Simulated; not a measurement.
The cell is Hf2CO2 (MXene monolayer); cell and atoms were relaxed with r2SCAN. In-plane lattice: a = 3.259 Å, b = 3.259 Å, γ = 120.0°; thickness between the outer nuclei 4.59 Å. C is surrounded by 6 Hf at 2.33 Å; Hf is surrounded by 3 O at 2.10 Å and 3 C at 2.33 Å; O is surrounded by 3 Hf at 2.10 Å.

The questions ask for values computed with an electronic-structure code on this geometry. The cell comes from a prototype generator: it can be a known phase or a hypothetical one. No magnetic order is allowed.

Q: What gap does LDA give, and where are the band edges?

A: LDA gives an indirect gap of 0.90 eV, from Γ to M; the least direct gap is 2.07 eV at M.

Q: How does the gap change from LDA to PBE (12×12×1)?

A: With PBE the valence top lies at Γ and the conduction bottom at M, 0.99 eV higher; the smallest vertical gap, at M, is 2.17 eV. The gap differs by +0.09 eV from LDA's.

Q: What does PBE+SOC give for the gap (12×12×1 mesh)?

A: With PBE+SOC the valence top lies at Γ and the conduction bottom at M, 0.95 eV higher; the smallest vertical gap, at M, is 2.12 eV. Spin-orbit coupling itself accounts for -0.04 eV. The gap differs by +0.05 eV from LDA's.

Q: How does the gap change from LDA to r2SCAN (12×12×1)?

A: With r2SCAN the valence top lies at Γ and the conduction bottom at M, 1.27 eV higher; the smallest vertical gap, at M, is 2.50 eV. The gap differs by +0.37 eV from LDA's.

Q: How does the gap change from LDA to HSE06 (6×6×1)?

A: HSE06 gives an indirect gap of 1.75 eV, from Γ to M; the least direct gap is 3.07 eV at M. The gap differs by +0.85 eV from LDA's.

Q: What do these levels agree on?

A: r2SCAN covers 37 % of the step from PBE to HSE06. Spin-orbit coupling moves the least or the direct gap by up to 0.05 eV, so it can be left out where a tenth of an eV counts. All these functionals give a gap of the same kind, indirect.

Only the levels marked +SOC include spin-orbit coupling.

The meshes of the hybrids are coarse, so their gaps aren't converged to the digits shown.

Set aside, since their points miss a band edge that the other levels read or their mesh is too coarse: LC-ωPBE.

Cost: 8 timed runs behind this (inputs of 5 atoms) took 6.4 to 44 s of wall time each (median 13 s), on 2 threads of AMD EPYC 7R13 (Zen 3), plus one NVIDIA H100 GPU for 5 of the runs. Among them: LDA single point, 6.4 s on 2 threads; PBE band structure, 9.8 s on 2 threads; PBE relaxation, 13 s on one NVIDIA H100 GPU, with 2 threads; r2SCAN relaxation, 14 s on one NVIDIA H100 GPU, with 2 threads; r2SCAN single point, 15 s on 2 threads; HSE06 single point, 44 s on one NVIDIA H100 GPU, with 2 threads. This isn't a like-for-like benchmark. The hosts were shared, and the program was a development build.
